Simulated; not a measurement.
Recipe of this trial structure of Ti₄C₃: random cell by space group and Wyckoff sites (R-3m, No. 166). Its size is a rough estimate.

```cif
data_structure
_symmetry_space_group_name_H-M 'R-3m:H'
_symmetry_Int_Tables_number 166
_cell_length_a 5.4187
_cell_length_b 5.4187
_cell_length_c 13.3359
_cell_angle_alpha 90.000
_cell_angle_beta 90.000
_cell_angle_gamma 120.000
_cell_volume 339.12
loop_
_atom_site_label
_atom_site_type_symbol
_atom_site_symmetry_multiplicity
_atom_site_Wyckoff_symbol
_atom_site_fract_x
_atom_site_fract_y
_atom_site_fract_z
_atom_site_occupancy
Ti1 Ti 3 b 0.66667 0.33333 0.83333 1
Ti2 Ti 9 d 0.16667 0.33333 0.83333 1
C1 C 9 e 0.50000 0.00000 0.00000 1
```

Computed with an electronic-structure code, DFT PBE, scalar-relativistic, plane waves, PAW. Cutoff 420 eV, Gaussian smearing, Γ-centred meshes. Cell and atoms relax first on a coarse mesh, the cell is then made exact in the group found at 0.06 to 0.08 Å, and last on a converged mesh; the steps can't lower the symmetry of their start. No spin polarisation.

A guess keeps its type if space group and coordination stay and the shape of the cell changes little (axis ratios within about 15 %, angles within 6°); the volume may change.

**Question.** Does it keep its structure type, or change into something else?

**Answer.** It doesn't keep its type. The symmetry goes from R-3m (No. 166) to Pm-3m (No. 221). The volume per atom shrinks by 29.2 %, from 16.1 to 11.4 Å³. The shortest distance goes from 2.71 Å (C–C and Ti–Ti) to 2.16 Å (Ti–C). Counting neighbours within 15 % of an atom's shortest distance, the start has C 10, Ti 10/12 and the end C 6, Ti 4/6. In detail, at the end around Ti on a site of symmetry m-3m lie 6 C at 2.16 Å; around Ti on a site of symmetry 4/mmm lie 4 C at 2.16 Å; C is surrounded by 6 Ti at 2.16 Å.

```yaml
crystal:
  lattice:
    - [4.31017, 0.00000, 0.00000]
    - [0.00000, 4.31017, 0.00000]
    - [0.00000, 0.00000, 4.31017]
  atoms:
    - { symbol: Ti, position: [0.50000, 0.50000, 0.50000] }
    - { symbol: Ti, position: [0.00000, 0.50000, 0.00000] }
    - { symbol: Ti, position: [0.00000, 0.00000, 0.50000] }
    - { symbol: Ti, position: [0.50000, 0.00000, 0.00000] }
    - { symbol: C, position: [0.50000, 0.00000, 0.50000] }
    - { symbol: C, position: [0.50000, 0.50000, 0.00000] }
    - { symbol: C, position: [0.00000, 0.50000, 0.50000] }
```

The last run used an 8×8×8 mesh for its 7-atom cell and Gaussian smearing of 0.10 eV. A structure relaxed within its symmetry needn't be a true minimum. Another cell of the same search, in R-3m, lies 57 meV/atom lower, so this cell isn't the stable form at this level.

In counts of neighbours, a slash parts the counts of unlike sites.

Wall-clock times with 7 atoms in the input, where recorded: PBE single point, 3.3 s; PBE cell relaxation (3 runs), 8.5 to 56 s each. They ran on one thread of AMD EPYC 9R45 (Zen 5). Launch command: `dft run input.yaml --threads 1 --pin off --max-ram 2560MiB --backend cpu --events-out ev --progress --plain --runs-dir out`. The times give a sense of scale, and aren't a controlled comparison. The hosts were shared with other jobs. The program was a development build.
